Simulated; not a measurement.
## Contact densities of SbRh against volume

```
Rh Sb
1.0
     0.00000    2.71199    2.71199
     2.71199    0.00000    2.71199
     2.71199    2.71199    0.00000
Rh Sb
1 1
Direct
  0.00000 0.00000 0.00000
  0.50000 0.50000 0.50000
```

Atoms are numbered in the order listed.

The cell was built from the rocksalt type and relaxed in the same program, and has space group Fm-3m; it needn't be a known or the stable phase.

Spin–orbit coupling is left out, though it moves levels of the heavy atoms by tenths of an eV or more.

Level of theory: DFT, PBE, all-electron PAW with datasets made for the crystal, scalar-relativistic.

Settings: a Γ-centred 12×12×12 k mesh, Fermi–Dirac smearing of 0.08 eV, cutoff 260 eV (chosen by the program for this cell), no spin polarisation.

The contact density is the mean electron density over the nuclear volume; its changes set Mössbauer isomer shifts. Changes below are taken from the unscaled cell, where it is 789900 e/Å³ at Rh1, 1.34995e+06 e/Å³ at Sb2.

```
V/V(cell)  P (GPa)  Δρ(0) Rh1 (e/Å³)  Δρ(0) Sb2 (e/Å³)
   0.9600      5.6                 ?                 ?
   1.0000      0.0              0.00              0.00
   1.0400     -4.4             -3.24                 ?
```

(1) What belongs in the row "0.9600", column "Δρ(0) Rh1 (e/Å³)"?

(2) What belongs in the row "0.9600", column "Δρ(0) Sb2 (e/Å³)"?

(3) Give the missing entry: row "1.0400", column "Δρ(0) Sb2 (e/Å³)".

The datasets are made afresh for each cell, so very small changes are uncertain. Scalar relativity leaves out the p1/2 density at heavy nuclei.

## Answers

(1) 3.45.

(2) -4.39.

(3) 4.33.

Cost: 3 timed runs behind this (inputs of 2 atoms) needed 3.3 to 7.9 s of wall time each, on one thread (processor not recorded). The program was a development build.
